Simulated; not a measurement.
All numbers below come from DFT PBE, scalar-relativistic, plane waves, PAW. Cutoff 420 eV, Γ-centred meshes of about 0.25 Å⁻¹ or finer for metals and 0.3 Å⁻¹ for insulators (2π included), Gaussian smearing. No spin polarisation.

Relaxed structures of BiSe₄, with energies over the first row. Coordination counts Se atoms around Bi (those within 1.25 times the shortest such distance or 1.15 times the sum of covalent radii).

| # | form | sites | V (Å³/atom) | coordination | ΔE (meV/atom) |
| --- | --- | --- | --- | --- | --- |
| 1 | R-3m | Bi 6c; Se 6c, 3a, 6c, 3b, 6c | 28.6 | Bi 6 | 0 |
| 2 | R-3m | Bi 3a; Se 6c, 6c | 26.0 | Bi 6 | 29 |
| 3 | I4/m | Bi 2a; Se 8h | 32.3 | Bi 4 | 114 |

A further structure, relaxed alike:

```xyz
10
Lattice="6.0297 0.0000 0.0000 0.0000 6.0297 0.0000 0.0000 0.0000 7.8203" Properties=species:S:1:pos:R:3 pbc="T T T"
Bi    0.0000    0.0000    5.8653
Bi    0.0000    0.0000    1.9551
Se    0.8874    3.8003    3.9102
Se    3.8003    5.1423    3.9102
Se    0.8874    2.2294    0.0000
Se    3.8003    0.8874    0.0000
Se    5.1423    2.2294    3.9102
Se    2.2294    5.1423    0.0000
Se    5.1423    3.8003    0.0000
Se    2.2294    0.8874    3.9102
```

Question: Where does it fall in the ranking, and at what energy?

Answer: It is the lowest, 31 meV/atom below row 1, with space group P4/mcc (No. 124) and 28.4 Å³/atom. Counting Se atoms around Bi, this cell has Bi 8 and row 1 has Bi 6. This cell holds Se–Se pairs (shortest 2.37 Å); in row 1 the shortest Se–Se distance is 2.67 Å, near bonding range too. Bi is surrounded by 8 Se at 3.10 Å; Se has 1 Se at 2.37 Å and 2 Bi at 3.10 Å.

The k mesh leaves some 4 meV/atom of noise in the energy of each metallic cell. No dispersion correction is applied, so the spacing and binding between layers, chains or molecules are poorly described (R-3m at 28.6 Å³/atom, R-3m at 26.0 Å³/atom), and this can change margins and order among such cells. Spin–orbit coupling, which can matter for Bi, is left out. In R-3m at 26.0 Å³/atom, I4/m an odd number of electrons in the primitive cell allows no gap without spin; a larger cell or a magnetic state could open one. Cells relaxed within their symmetry can be saddle points. Some structure types and database cells were kept out of the candidates from the start, so a known form may be missing.

Cost: 4 of the runs behind this (PBE cell relaxation; inputs of 5 to 10 atoms) needed 2.3 to 14 min of wall time each, on 1 to 4 threads of Intel Xeon at 2.5 GHz (Skylake/Cascade Lake). Launch command of the longest: `dft run input.yaml --threads 4 --pin off --max-ram 10240MiB --backend cpu --events-out ev --progress --plain --runs-dir out`. The hosts were shared, and the program was a development build.
